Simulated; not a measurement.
# RbBr, a known structure type with other elements, at an estimated volume

```
Rb Br
1.0
     0.00000    3.32753    3.32753
     3.32753    0.00000    3.32753
     3.32753    3.32753    0.00000
Rb Br
1 1
Direct
  0.00000 0.00000 0.00000
  0.50000 0.50000 0.50000
```

Level: PBE, no spin polarisation; 420 eV; 7×7×7 Γ-centred mesh; fermi-dirac occupations (width 0.0705 eV); the program, fixed geometry.

(1) What is the formation energy?

(2) Is the cell too large or too small?

(3) Which element gives electrons and which takes them?

(4) What do density and ELF say about some of the short contacts?

(5) Are the atoms at rest?

(6) Is there a gap, and of what kind?

(7) What is the character of the valence top and the conduction bottom?

Origin: a known structure type with other elements, at an estimated volume, so it need not be a known compound.

Results:

(1) -1.72 eV an atom against the elements' usual phases (free molecules for gases, crystals otherwise, with no correction for O₂ or N₂), so it is bound against them; other compounds may still compete. Relaxing would lower it.

(2) The pressure is 2.8 GPa (compression positive), so with the atoms held at these fractions the cell would first expand.

(3) Bader charges in e: Rb +0.80, Br -0.80. In the mean Rb gives up most and Br takes most.

(4) Rb–Br at 3.33 Å: least valence density 0.09 e/Å³ and ELF 0.06 there, a closed-shell (ionic or weak) contact. Both are smooth PAW fields, read partly inside the augmentation spheres.

(5) The forces vanish by the symmetry of the sites.

(6) The gap is 4.60 eV, direct at the points sampled. A semilocal functional usually gives too small a gap.

(7) Within 0.7 eV of the edges, the states project mainly on Br p (97 %) below the gap and on Rb s (71 %) and Br s (19 %) above it.

Time and hardware: the run behind this (2 atoms in its input) took 12 s on one thread (processor not recorded). The program was a development build.
